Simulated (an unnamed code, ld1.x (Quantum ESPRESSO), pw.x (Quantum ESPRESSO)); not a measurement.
From atom to crystal: RRKJ potential for Al

* Element: Al
* Generator: ld1.x (Quantum ESPRESSO) 7.5
* Type: norm-conserving RRKJ (Kleinman–Bylander form)
* Functional: PBE
* Relativity: scalar-relativistic
* Frozen core: [Ne]
* Valence charge: 3
* Reference configuration: 3s2 3p1
* Partial waves: 3s (bound): rc 2.30 bohr; 3d channel at 0.25 Ry: rc 2.40 bohr; 3p (bound): rc 2.15 bohr
* Local potential: the p channel
* Core correction: none
* rho0: 0.02

Atomic tests: cutoffs needed: 21 Ry and 30 Ry (the cutoffs (Ry, on a coarse ladder) from which the occupation-weighted sum of valence levels, in a spherical-Bessel basis at the reference potential, stays within 10 and 1 mRy of its value at 400 Ry); ghost test: no extra level below or beside the all-electron valence levels (s, d, p, f tested) (spherical-Bessel basis up to 400 Ry, 20 bohr box); largest excitation error: +41 meV (all-electron minus pseudo) for 3s0 3p3, out of 7 test configurations.

Crystal test: diamond Al in pw.x 7.5, no spin, 8³ k-points, Fermi–Dirac smearing 0.01 Ry, cutoffs 40/160 Ry. The reference is all-electron LAPW (unnamed code) with the same functional, mesh and smearing; V0 and B0 come from Birch–Murnaghan fits to the pressures at five volumes. Errors are pseudo minus all-electron; Δ is the rms difference of the E(V) curves that follow from these fits, minima aligned, over ±6 % about the mean V0. Mesh and smearing are coarse, so the numbers serve the comparison and aren't converged zero-temperature values; the lattice is a test structure that the element need not adopt.

| V (Å³/atom) | P all-electron (GPa) | P pseudo (GPa) |
| --- | --- | --- |
| 26.322 | 2.08 | 2.25 |
| 27.014 | 0.96 | 1.14 |
| 27.707 | -0.02 | 0.15 |
| 28.400 | -0.88 | -0.71 |
| 29.092 | -1.64 | -1.47 |

All-electron: a0 = 6.051 Å (V0 = 27.69 Å³/atom), B0 = 36.9 GPa.

Pseudopotential: mean pressure error (GPa): +0.17; a0 (Å): 6.060; a0 error (%): +0.16; B0 error (%): -1.7; Δ (meV/atom): 1.0.

Problem. At the middle volume, how do free energy and pressure move when the wave cutoff is lowered (ecutrho kept at four times it)?

Solution.

```json
{"cutoff (Ry)": "18", "shift of F (meV/atom)": "+130.1", "shift of P (GPa)": "-1.35"}
{"cutoff (Ry)": "24", "shift of F (meV/atom)": "+36.8", "shift of P (GPa)": "-0.94"}
{"cutoff (Ry)": "32", "shift of F (meV/atom)": "+1.6", "shift of P (GPa)": "-0.11"}
```

The 8 pw.x runs together took about 69 s on one core of a shared server CPU.
